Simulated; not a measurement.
## Relaxing an invented MnCoC₆N₆ structure

The calculation used DFT PBE, scalar-relativistic, plane waves, PAW. Cutoff 420 eV, Gaussian smearing, Γ-centred meshes. Cell and atoms relax first on a coarse mesh and then on a finer one. In between, the cell is made exact in the group found at 0.06 Å. In metals the finer mesh still leaves noise of several meV/atom or more. The steps can't lower the symmetry of their start, moments included. Collinear spin, starting moments 4 -3 0 0 0 0 0 0 0 0 0 0 0 0 μB in the order of the atoms.

Recipe of this trial structure of MnCoC₆N₆: cyanide-bridged rock-salt net of two metals, 0 guest cations a cell (Fm-3m, No. 225). Lengths were set from tabulated atomic sizes, so they are only a guess.

```xyz
14
Lattice="0.0000 5.1170 5.1170 5.1170 0.0000 5.1170 5.1170 5.1170 0.0000" Properties=species:S:1:pos:R:3 pbc="T T T"
Mn    5.1170    5.1170    5.1170
Co    0.0000    0.0000    0.0000
C     1.9170    5.1170    5.1170
C     5.1170    1.9170    5.1170
C     5.1170    5.1170    1.9170
C     8.3170    5.1170    5.1170
C     5.1170    8.3170    5.1170
C     5.1170    5.1170    8.3170
N     3.0870    5.1170    5.1170
N     5.1170    3.0870    5.1170
N     5.1170    5.1170    3.0870
N     7.1470    5.1170    5.1170
N     5.1170    7.1470    5.1170
N     5.1170    5.1170    7.1470
```

Energies over the elements count from the elements' standard structures at the same level (N₂ as a molecule), with no fitted energy shifts.

Question: Where does the relaxation end?

Answer: The symmetry stays Fm-3m (No. 225). The volume per atom shrinks by 2.6 %, from 19.1 to 18.6 Å³. The shortest distance stays 1.17 Å (C–N). Conventional cell: a = 10.145 Å. Mn is surrounded by 6 N at 2.03 Å; Co is surrounded by 6 C at 1.87 Å; C has 1 N at 1.17 Å and 1 Co at 1.87 Å; N has 1 C at 1.17 Å and 1 Mn at 2.03 Å.

Space group Fm-3m (No. 225). a = 10.145 Å, b = 10.145 Å, c = 10.145 Å, α = 90.00°, β = 90.00°, γ = 90.00°
```
atom  site  symmetry       x       y       z
  Mn    4b      m-3m  0.5000  0.0000  0.0000
  Co    4a      m-3m  0.0000  0.0000  0.0000
   C   24e      4m.m  0.1846  0.0000  0.0000
   N   24e      4m.m  0.2995  0.0000  0.0000
```

Question: Give its energy and gap.

Answer: The energy over the elements is +0.29 eV/atom. The gap on the 6×6×6 mesh of the 14-atom cell is 0 eV (a metal), the net moment per atom is 0.29 μB and the moment by site is Mn 3.2 μB.

A positive value: parting into the elements would lower its energy.

The last run used collinear spin and Gaussian smearing of 0.10 eV. In such compounds of Co and Mn a zero gap at this level may well be an artefact, since no Hubbard U is applied. The reference form of C is held partly by dispersion forces, which this level lacks. Another magnetic order may lie lower. A structure relaxed within its symmetry needn't be a true minimum. Site moments count only spheres around the atoms; the net moment includes the space between them.

Wall times with 14 atoms in the input, where recorded: PBE single point, 16 s; PBE cell relaxation (2 runs), 52 to 60 s each. They ran on one thread of Intel Xeon 6975P-C (Granite Rapids). Launch command: `dft run input.yaml --threads 1 --pin off --max-ram 2560MiB --backend cpu --events-out ev --progress --plain --runs-dir out`. Each time covers all that its run computed. The hosts were shared, and the program was a development build.
